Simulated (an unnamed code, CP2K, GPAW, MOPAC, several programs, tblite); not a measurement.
# PbZrO₃ (cubic perovskite) from semi-empirical methods to plane-wave DFT

PbZrO₃, cubic perovskite, relaxed with r2SCAN in the unnamed code, was computed with several methods. The symmetry is Pm-3m (No. 221, cubic); conventional cell a = 4.160 Å, 14.39 Å³ an atom. Pb is surrounded by 12 O at 2.94 Å; Zr is surrounded by 6 O at 2.08 Å; O is surrounded by 2 Zr at 2.08 Å and 4 Pb at 2.94 Å. The values are computed, spin-unpolarised, and not measurements.

```yaml
crystal:
  lattice:
    - [4.15953, 0.00000, 0.00000]
    - [0.00000, 4.15953, 0.00000]
    - [0.00000, 0.00000, 4.15953]
  atoms:
    - { symbol: Pb, position: [0.00000, 0.00000, 0.00000] }
    - { symbol: Zr, position: [0.50000, 0.50000, 0.50000] }
    - { symbol: O, position: [0.50000, 0.50000, 0.00000] }
    - { symbol: O, position: [0.50000, 0.00000, 0.50000] }
    - { symbol: O, position: [0.00000, 0.50000, 0.50000] }
```

Gaps and times are for a single point on this cell; volume and bulk modulus come from each method's own relaxation or energy curve at fixed shape. Times are rough, from shared hosts (Arm Neoverse V1), and each method has its own mesh and cell size. PM6 (MOPAC), PM7 (MOPAC), GFN1-xTB (tblite), GFN2-xTB (tblite) treat a cluster of cells at its zone centre, which samples few k points: where these miss a band edge, the gap comes out too large for that reason alone. Gaps from k meshes are read at a limited set of points (mesh, symmetry points, PBE's band edges), so each method's own least gap may be somewhat smaller. xTB and the PM methods were fitted mostly to molecules, and can miss a solid's gap by electronvolts. Minimal bases can be far off for gaps. GLLB-SC's gap includes the derivative discontinuity. d marks a direct gap, i an indirect one (no mark: not told apart), a dash a value that wasn't computed or didn't pass its checks.

```tsv
method	kind	gap (eV)	own volume (Å³/atom)	bulk modulus (GPa)	atoms computed	processor time
light PBE (260 eV and a coarse mesh)	light plane-wave	2.25 i	–	–	5	1.1 s
GFN1-xTB (tblite)	tight binding	1.86	13.76	119	40	–
PM7 (MOPAC)	semi-empirical	8.25	–	–	40	–
PBE	semilocal	2.39 i	14.67	156	5	3.5 s
GFN2-xTB (tblite)	tight binding	1.01	–	–	40	–
PM6 (MOPAC)	semi-empirical	4.03	–	–	40	–
r2SCAN	semilocal	2.85 i	14.39	170	5	8.1 s
PBE/SZV (CP2K)	small basis	1.40 i	14.94	162	5	–
GLLB-SC (GPAW)	model potential	4.47	–	–	5	–
PBE/DZVP (CP2K)	small basis	2.26 i	14.68	157	5	–
```

Against r2SCAN (2.85 eV) and with closed or daggered gaps left aside, the nearest gap at the points sampled is that of PBE (-0.46 eV) and the farthest that of PM7 (MOPAC) (+5.40 eV). r2SCAN is only a yardstick of convenience: semilocal gaps usually lie below measured ones, which GLLB-SC and hybrids aim to mend.

Volumes against r2SCAN's: GFN1-xTB (tblite) -4.4 %, PBE +1.9 %, PBE/SZV (CP2K) +3.8 %, PBE/DZVP (CP2K) +2.0 %.

Spin-orbit coupling is left out; in compounds of Pb, Bi, Tl or Hg it can lower a gap by up to about 1 eV, split its edges or invert the bands.
